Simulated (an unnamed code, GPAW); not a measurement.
## A script for WSeS (GLLB-SC)

These are simulated results from GPAW 26.7.0, not measurements. The cell was built from a prototype and was relaxed with r2SCAN in plane waves (unnamed code). It may be hypothetical. It is a single sheet, repeated along a and b, with vacuum along c. All runs are without spin polarisation.

In-plane lattice: a = 3.247 Å, b = 3.247 Å, γ = 120.0°; thickness between the outer nuclei 3.22 Å. Around W lie 3 S at 2.42 Å and 3 Se at 2.53 Å; around S lie 3 W at 2.42 Å; around Se lie 3 W at 2.53 Å.

GLLB-SC is a model potential. Its fundamental gap is the Kohn-Sham gap plus a derivative discontinuity, which the script evaluates at the band edges among the listed k points. Its total energy isn't variational and serves nothing here.

Input script:

```python
import json
from ase import Atoms
from gpaw import GPAW, PW, FermiDirac

atoms = Atoms(['W', 'S', 'Se'],
              cell=[[3.24671671, 0.0, 0.0], [-1.62335836, 2.81173915, 0.0], [0.0, 0.0, 31.03517308]],
              scaled_positions=[[0.333333333, 0.666666667, 0.291803883], [0.666666667, 0.333333333, 0.340967054], [0.666666667, 0.333333333, 0.237209711]],
              pbc=True)
calc = GPAW(mode=PW(400), xc='GLLBSC', kpts={'size': (6, 6, 1), 'gamma': True},
            occupations=FermiDirac(0.02), maxiter=100, legacy_gpaw=True, txt='gpaw.txt')
atoms.calc = calc
res = {'energy': atoms.get_potential_energy(force_consistent=True)}
res['electrons'] = calc.get_number_of_electrons()
res['k'] = calc.get_ibz_k_points().tolist()
res['levels'] = [calc.get_eigenvalues(kpt=i).tolist() for i in range(len(res['k']))]
points = [[0.0, 0.0, 0.0], [0.5, 0.0, 0.0], [0.333333, 0.333333, 0.0]]
bands = calc.fixed_density(kpts=points, symmetry='off', nbands=round(res['electrons']) // 2 + 6, convergence={'bands': -2}, txt='bands.txt')
res['points'] = [bands.get_eigenvalues(kpt=i).tolist() for i in range(len(points))]
homo, lumo = bands.get_homo_lumo()
potential = calc.hamiltonian.xc.response.calculate_discontinuity_potential(homo, lumo)
res['discontinuity'] = bands.hamiltonian.xc.response.calculate_discontinuity(potential)
json.dump(res, open('results.json', 'w'))
print('free energy (eV):', round(res['energy'], 5))
```

Command: `python run.py`.

The log gpaw.txt, trimmed of paths, versions and times, then the last line on the terminal. An iter line gives the energy in eV and the logarithms of the changes of orbitals (plane waves alone) and density (c: converged):

```
___ ___ ___ _ _ _
 |   |   |_  | | | |

 | | | | | . | | | |

 |__ |  _|___|_____|  26.7.0
 |___|_|

Input parameters:
  kpts: {gamma: True,
         size: (6, 6, 1)}
  maxiter: 100
  mode: {ecut: 400.0,
         name: pw}
  occupations: {fixmagmom: False,
                name: fermi-dirac,
                width: 0.02}
  xc: GLLBSC

System changes: positions, numbers, cell, pbc, initial_charges, initial_magmoms

Initialize ...

species:
  W:
    name:    Tungsten
    Z:       74.0
    valence: 14
    core:    60
    charge:  0.0  # [|e|]
    compensation charges:
      type: gauss
      rc: 0.40  # [Å]
      lmax: 2
    cutoffs:
      filter: 2.36  # [Å]
      core: 2.96  # [Å]
    projectors
    | kind |    occ | energy [eV] | rcut [Å] |

    |------|--------|-------------|----------|

    |   5s |  2.000 |     -80.556 |    1.344 |

    |   6s |  2.000 |      -7.659 |    1.344 |

    |   5p |  6.000 |     -44.785 |    1.355 |

    |   6p |  0.000 |      -2.636 |    1.355 |

    |   5d |  4.000 |      -6.179 |    1.228 |

    |    d |        |      21.032 |    1.228 |

    Using partial waves for W as LCAO basis

  S:
    name:    Sulfur
    Z:       16.0
    valence: 6
    core:    10
    charge:  0.0  # [|e|]
    compensation charges:
      type: gauss
      rc: 0.24  # [Å]
      lmax: 2
    cutoffs:
      filter: 1.77  # [Å]
      core: 1.66  # [Å]
    projectors
    | kind |    occ | energy [eV] | rcut [Å] |

    |------|--------|-------------|----------|

    |   3s |  2.000 |     -20.260 |    0.974 |

    |   3p |  4.000 |     -10.120 |    0.979 |

    |    s |        |       6.952 |    0.974 |

    |    p |        |      17.091 |    0.979 |

    |    d |        |       0.000 |    0.900 |

    Using partial waves for S as LCAO basis

  Se:
    name:    Selenium
    Z:       34.0
    valence: 6
    core:    28
    charge:  0.0  # [|e|]
    compensation charges:
      type: gauss
      rc: 0.27  # [Å]
      lmax: 2
    cutoffs:
      filter: 1.77  # [Å]
      core: 2.61  # [Å]
    projectors
    | kind |    occ | energy [eV] | rcut [Å] |

    |------|--------|-------------|----------|

    |   4s |  2.000 |     -19.929 |    0.847 |

    |   4p |  4.000 |      -9.440 |    1.005 |

    |    s |        |       7.282 |    0.847 |

    |    p |        |      17.771 |    1.005 |

    |    d |        |       0.000 |    0.847 |

    Using partial waves for Se as LCAO basis

Reference energy: -515542.172410  # eV

Spin-paired calculation

Convergence criteria:
 Maximum [total energy] change in last 3 cyles: 0.0005 eV / valence electron
 Maximum integral of absolute [dens]ity change: 0.0001 electrons / valence electron
 Maximum integral of absolute [eigenst]ate change: 4e-08 eV^2 / valence electron
 Maximum number of scf [iter]ations: 100
 (Square brackets indicate name in SCF output, whereas a 'c' in
 the SCF output indicates the quantity has converged.)

Symmetries present (total): 1

  ( 1  0  0)
  ( 0  1  0)
  ( 0  0  1)

36 k-points: 6 x 6 x 1 Monkhorst-Pack grid + [1/12,1/12,0.000000]
20 k-points in the irreducible part of the Brillouin zone
       k-points in crystal coordinates                weights
   0:     0.00000000    0.00000000    0.00000000          1/36
   1:     0.00000000    0.16666667    0.00000000          2/36
   2:     0.00000000    0.33333333    0.00000000          2/36
   3:     0.00000000    0.50000000    0.00000000          1/36
   4:     0.16666667   -0.33333333    0.00000000          2/36
   5:     0.16666667   -0.16666667    0.00000000          2/36
   6:     0.16666667    0.00000000    0.00000000          2/36
   7:     0.16666667    0.16666667    0.00000000          2/36
   8:     0.16666667    0.33333333    0.00000000          2/36
   9:     0.16666667    0.50000000    0.00000000          2/36
          ...
  19:     0.50000000    0.50000000    0.00000000          1/36

Wave functions: Plane wave expansion
  Cutoff energy: 400.000 eV
  Number of coefficients (min, max): 5117, 5183
  Pulay-stress correction: 0.000000 eV/Ang^3 (de/decut=0.000000)
  Using FFTW library
  ScaLapack parameters: grid=1x1, blocksize=None
  Wavefunction extrapolation:
    Improved wavefunction reuse through dual PAW basis

Occupation numbers: Fermi-Dirac:
  width: 0.0200  # eV

Eigensolver
   Davidson(niter=2)

Densities:
  Coarse grid: 15*15*144 grid
  Fine grid: 30*30*288 grid
  Total Charge: 0.000000

Density mixing:
  Method: separate
  Backend: msr1
  Linear mixing parameter: 0.05
  old densities: 10
  Width of damping distribution: 1.1
  Damping of long wavelength oscillations: 20

Hamiltonian:
  XC and Coulomb potentials evaluated on a 30*30*288 grid
  Using the GLLBSC Exchange-Correlation functional
  External potential:
    NoExternalPotential

XC parameters: GLLBSC functional being used consists of
  -----------------------------------------------------------------------
  | Weight | Module     | Description                                   |

  -----------------------------------------------------------------------
  |  1.000 | SCREENING  | GGA_X_PBE_SOL with 2 nearest neighbor stencil |

  |  1.000 | RESPONSE   | eps=0.0500 eV                                 |

  |  1.000 | XC         | GGA_C_PBE_SOL with 2 nearest neighbor stencil |

  -----------------------------------------------------------------------

Total number of cores used: 1

Number of atoms: 3
Number of atomic orbitals: 21
Number of bands in calculation: 20
Number of valence electrons: 26
Bands to converge: occupied

... initialized

Initializing position-dependent things.

Density initialized from atomic densities
Creating initial wave functions:
  20 bands from LCAO basis set
Positions:
   0 W     -0.000000    1.874493    9.056184    ( 0.0000,  0.0000,  0.0000)
   1 S      1.623358    0.937246   10.581972    ( 0.0000,  0.0000,  0.0000)
   2 Se     1.623358    0.937246    7.361844    ( 0.0000,  0.0000,  0.0000)

Unit cell:
           periodic     x           y           z      points  spacing
  1. axis:    yes    3.246717    0.000000    0.000000    15     0.1874
  2. axis:    yes   -1.623358    2.811739    0.000000    15     0.1874
  3. axis:    yes    0.000000    0.000000   31.035173   144     0.2155

  Lengths:   3.246717   3.246717  31.035173
  Angles:   90.000000  90.000000 120.000000

Effective grid spacing dv^(1/3) = 0.2060

iter:   1   -24.048613
iter:   2   -24.049679   -0.73  -1.20
iter:   3   -23.583525   -1.45  -1.20
iter:   4   -22.927273   -1.54  -1.39
iter:   5   -22.989393   -2.05  -1.45
iter:   6   -22.931715   -2.47  -1.53
iter:   7   -22.836460   -2.07  -1.59
iter:   8   -22.790541   -2.69  -2.02
iter:   9   -22.799458   -3.18  -1.99
iter:  10   -22.808712   -3.16  -2.18
iter:  11   -22.816967   -3.65  -2.63
iter:  12   -22.822201   -3.95  -3.11
iter:  13   -22.822657c  -4.33  -3.52
iter:  14   -22.822372c  -4.58  -3.60
iter:  15   -22.822239c  -4.80  -4.13c
iter:  16   -22.822130c  -5.00  -4.45c
iter:  17   -22.822078c  -5.20  -4.67c
iter:  18   -22.822070c  -5.39  -5.13c
iter:  19   -22.822055c  -5.58  -5.49c
iter:  20   -22.822080c  -5.78  -5.74c
iter:  21   -22.822086c  -5.98  -5.72c
iter:  22   -22.822079c  -6.16  -5.65c
iter:  23   -22.822078c  -6.36  -6.03c
iter:  24   -22.822082c  -6.56  -6.04c
iter:  25   -22.822083c  -6.74  -6.03c
iter:  26   -22.822085c  -6.94  -6.09c
iter:  27   -22.822083c  -7.12  -5.98c
iter:  28   -22.822082c  -7.30  -6.12c
iter:  29   -22.822084c  -7.48c -6.00c

Converged after 29 iterations.

Energy contributions relative to reference atoms: (reference = -515542.172410)

Kinetic:        +63.190239
Potential:      -62.969749
External:        +0.000000
XC:             -23.405640
Entropy (-ST):   -0.000000
Local:           +0.363067
SIC:             +0.000000
--------------------------
Free energy:    -22.822084
Extrapolated:   -22.822084

GLLBSC response reference energy: -3.55715 eV (from HOMO)

Showing only first 2 kpts
 Kpt  Band  Eigenvalues  Occupancy
  0    11     -4.87220    2.00000
  0    12     -3.60282    2.00000
  0    13     -0.57126    0.00000
  0    14     -0.57126    0.00000

  1    11     -4.99945    2.00000
  1    12     -3.92555    2.00000
  1    13     -1.20937    0.00000
  1    14     -0.77374    0.00000

Fermi level: -2.30501

Gap: 1.663 eV
Transition (v -> c):
  (s=0, k=14, n=12, [0.33, 0.33, 0.00]) -> (s=0, k=14, n=13, [0.33, 0.33, 0.00])
No difference between direct/indirect transitions

free energy (eV): -22.82208
```

The gap in the log is over the mesh alone; results.json adds the listed points. GLLB-SC gives a gap of 2.26 eV (1.663 eV Kohn-Sham over the listed points plus 0.600 eV discontinuity). On the same cell, plane-wave PBE (unnamed code, 12×12×1 k points and the special points) gives a gap of 1.68 eV and r2SCAN a gap of 1.79 eV; on shared hosts these took about 27 and 73 core-seconds on the 3-atom cell. Spin-orbit coupling, left out in all these runs, can cut or reorder the gap by tenths of an eV, up to about 1 eV with Pb or Bi.

No spin-orbit coupling is included; it can move band edges with weight on the heavy atoms by tenths of an eV.
